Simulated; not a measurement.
input.yaml

```yaml
crystal:
  lattice:
    - [0.0, 2.376293222, 2.376293222]
    - [2.376293222, 0.0, 2.376293222]
    - [2.376293222, 2.376293222, 0.0]
  atoms:
    - { symbol: Co, position: [0.125, 0.125, 0.125] }
    - { symbol: Co, position: [0.875, 0.875, 0.875] }
hamiltonian:
  xc: revpbe
  pseudopotentials:
    kind: paw
    paw:
      Co: "pseudopotentials/Co.paw"
basis:
  ecutwfc: 420
  fft_grid_basis: typed
kpoints:
  mp_grid: { grid: [12, 12, 12], shift: [0, 0, 0] }
magnetization:
  spin_polarized: false
scf:
  occupations: { method: fermi_dirac, width: 0.1 }
  lower_state_search: "off"
output:
  stress: true
```

and its output:

```
Engine: dft, x86_64-unknown-linux-gnu
Pseudopotentials: kind: paw
Pseudopotential: Co, paw, valence charge 17, recommended cutoff 420 eV (normal) 
Functional definition: revPBE
  parameter kappa = 1.245
  parameter beta = 0.06672455060314922
  exchange = pbe_x(kappa = kappa, mu = beta*pi^2/3)
  correlation = pbe_c(beta = beta)
Crystal: 2 atoms, lattice volume = 26.837 Å³
Basis set: ecut = 420 eV, 531 PW (Γ)
Bands: 21, of which v1, the nominal top of the filled ones, is band 17 counted from 1 (16 counted from 0)
Symmetry: 48 space group operations
Space group: Fd-3m (ITA 227), of the structure as read, at distance tolerance 3.0e-5 Å
k-points: 72 of 1728
Non-local potential: Co, projectors of the file, l = 0: 3, l = 1: 2, l = 2: 3, l = 3: 1
PAW form: soft (Blöchl's): semilocal exchange-correlation on the pseudo side does not see the compensation charge
PAW frozen core: Co, regenerated for the run's functional, and the local potential with it (the file was generated under x = pbe(κ = 0.804, μ = 0.2195149727645171), c = pbe(β = 0.06672455060314922))
PAW one-centre angular grid: Co, 590 points (default); XC on 64 Gauss nodes
Initial density: superposition of atomic densities (neutral atoms: chi_scale 0, normalization atom), corrected by the library's trained network
Initial wavefunctions: pseudopotential atomic-orbital guess
Functional: x = revpbe(κ = 1.245, μ = 0.2195149727645171), c = pbe(β = 0.06672455060314922)
SCF iter   1: F=—  HF=-10256.432804 eV  |F-HF|=—  |Δ(HF+E_count)|=         —  Δρ=1.99e-2  dr2=6.38e-2  ethr=1.77e-3  ⟨swp⟩=5.7  Hψ=5808  notcnv=0
SCF iter   2: F=—  HF=-10256.424045 eV  |F-HF|=—  |Δ(HF+E_count)|=   8.76e-3  Δρ=4.94e-3  dr2=5.37e-3  ethr=1.88e-4  ⟨swp⟩=2.9  Hψ=2825  notcnv=0
SCF iter   3: F=—  HF=-10256.422830 eV  |F-HF|=—  |Δ(HF+E_count)|=   1.22e-3  Δρ=1.99e-3  dr2=1.04e-3  ethr=1.58e-5  ⟨swp⟩=1.0  Hψ=1516  notcnv=0
SCF iter   4: F=—  HF=-10256.422692 eV  |F-HF|=—  |Δ(HF+E_count)|=   1.37e-4  Δρ=5.25e-4  dr2=3.64e-5  ethr=3.06e-6  ⟨swp⟩=2.0  Hψ=2099  notcnv=0
SCF iter   5: F=—  HF=-10256.422712 eV  |F-HF|=—  |Δ(HF+E_count)|=   1.92e-5  Δρ=1.14e-4  dr2=4.17e-6  ethr=1.07e-7  ⟨swp⟩=2.0  Hψ=2746  notcnv=0
SCF iter   6: F=—  HF=-10256.422711 eV  |F-HF|=—  |Δ(HF+E_count)|=   4.58e-7  Δρ=3.06e-5  dr2=3.16e-7  ethr=1.23e-8  ⟨swp⟩=2.0  Hψ=1745  notcnv=0
SCF iter   7: F=-10256.422711 eV  HF=-10256.422711 eV  |F-HF|=1.34e-8  |Δ(HF+E_count)|=   8.88e-9  Δρ=1.00e-5  dr2=1.52e-8  ethr=2.94e-10  ⟨swp⟩=4.6  Hψ=5525  notcnv=0
SCF 1 converged in 7 iterations: F = -10256.422711 eV  dr2 = 1.52e-8
SCF converged after 7 iterations
Free energy (F): -10256.422711 eV
Harris-Foulkes:  -10256.422711 eV  (|F-HF|=1.34e-8)
Internal energy: -10256.302934 eV  (E = F + TS)
E sigma→0 (E₀):  -10256.362823 eV
Entropy (-TS):   -0.119777 eV (-59.888 meV/atom)
Fermi energy:    14.470213 eV
--- Per-component energies (eV) ---
  E_band       = -642.385931
  E_kinetic    = 917.654043
  E_local      = -6944.523242  (includes V_loc(G=0)·N_el)
  E_nonlocal   = 914.193626
  E_hartree    = 2937.449910
  E_xc         = -318.346157
  E_vxc        = -410.328275  (∫ρ·V_xc dr)
  E_paw        = -3045.834396  (= ΣΔE_a)
  E_vpaw       = -994.289229  (= ΣTr[D̂ρ^β])
  E_aug_tail   = 0.000139  (compensation charges beyond the density's cutoff)
  E_ewald      = -4716.830949
  E_core_change = -0.065908  (= ΣΔE_core)
  E_smearing   = -0.119777  (= −TS)
  E_closure    = -0.000000  (closes the sum)
  Σ components = -10256.422711   (vs F -10256.422711, Δ=0.00e0)
--- Stress (GPa, compression-positive) ---
       20.928535       0.000000       0.000000
       -0.000000      20.928535       0.000000
        0.000000       0.000000      20.928535
  P = ⅓ Tr σ = 20.9285 GPa (209.285 kbar)
```

The revPBE equation of state behind this (2 atoms in its input) needed 0.63 s of wall time on 2 threads of Intel Xeon 6975P-C (Granite Rapids). The host was shared, so the time is rough. The program was a development build.
